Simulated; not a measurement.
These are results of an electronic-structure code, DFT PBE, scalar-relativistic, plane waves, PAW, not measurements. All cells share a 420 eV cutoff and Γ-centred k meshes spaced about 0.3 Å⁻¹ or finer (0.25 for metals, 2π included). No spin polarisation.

Relaxed structures of Nb3Sn2S2, with energies over the first row. Coordination counts Nb or Sn atoms around S (for each partner element, those within 1.25 times its shortest distance or 1.15 times the sum of covalent radii, where it is the nearest in units of that sum or under 1.3; a plus sign parts groups by distance over the sum of covalent radii).

```tsv
#	form	sites	V (Å³/atom)	coordination	ΔE (meV/atom)
1	R-3m	Nb 9d; Sn 3b, 3a; S 6c	21.0	S 3+7	0
2	P-3m1	Nb 2d, 1a; Sn 2d; S 2d	20.3	S 3	40
3	I4/mmm	Nb 4e, 2a; Sn 4e; S 4e	20.4	S 4	86
```

A further structure, relaxed alike:

```cif
data_structure
_symmetry_space_group_name_H-M 'P 1'
_symmetry_Int_Tables_number 1
_cell_length_a 13.2228
_cell_length_b 13.2228
_cell_length_c 3.3149
_cell_angle_alpha 90.000
_cell_angle_beta 90.000
_cell_angle_gamma 165.376
_cell_volume 146.32
loop_
_atom_site_label
_atom_site_type_symbol
_atom_site_fract_x
_atom_site_fract_y
_atom_site_fract_z
_atom_site_occupancy
Nb1 Nb 0.43591 0.56409 0.50000 1
Nb2 Nb 0.56409 0.43591 0.50000 1
Nb3 Nb 0.00000 0.00000 0.00000 1
Sn1 Sn 0.30004 0.69996 0.50000 1
Sn2 Sn 0.69996 0.30004 0.50000 1
S1 S 0.90035 0.09965 0.00000 1
S2 S 0.09965 0.90035 0.00000 1
```

**Question.** Where does it fall in the ranking, and at what energy?

**Answer.** It is the lowest, 39 meV/atom below row 1, with space group Cmmm (No. 65) and 20.9 Å³/atom. Counting Nb or Sn atoms around S, this cell has S 5 and row 1 has S 3+7. Around Nb on a site of symmetry m2m lie 4 S at 2.54 Å, 4 Nb at 2.90 Å, 5 Nb at 3.31–3.37 Å and 1 Sn at 3.56 Å; Nb on a site of symmetry mmm is surrounded by 2 S at 2.61 Å, 8 Nb at 2.90 Å and 4 Nb at 3.31–3.37 Å; Sn has 2 Sn at 3.12 Å, 4 Sn at 3.31–3.37 Å, 4 S at 3.54 Å and 1 Nb at 3.56 Å; S is surrounded by 5 Nb at 2.54–2.61 Å, 4 S at 3.31–3.37 Å and 4 Sn at 3.54 Å.

In Cmmm, R-3m, P-3m1, I4/mmm an odd number of electrons in the primitive cell allows no gap without spin; a larger cell or a magnetic state could open one. A magnetic state wasn't ruled out in cells without spin, among them P-3m1. With atoms moved at random, row 2 and the further cell came back. Row 1 and row 3 had no clear such test and can be saddle points. Some candidate types were left out of the draw beforehand, so a known form may be missing.

Wall-clock times, where recorded: PBE cell relaxation (4 runs, 7 atoms), 72 s to 15 min each on one thread; PBE phonon run, 27 min on 3 threads. They ran on AMD EPYC 7R43 (Zen 3). Launch command of the longest: `dft run input.yaml --threads 3 --pin off --max-ram 7680MiB --backend cpu --events-out ev --progress --plain --runs-dir out`. Each time covers all that its run computed. The hosts were shared, and the program was a development build.
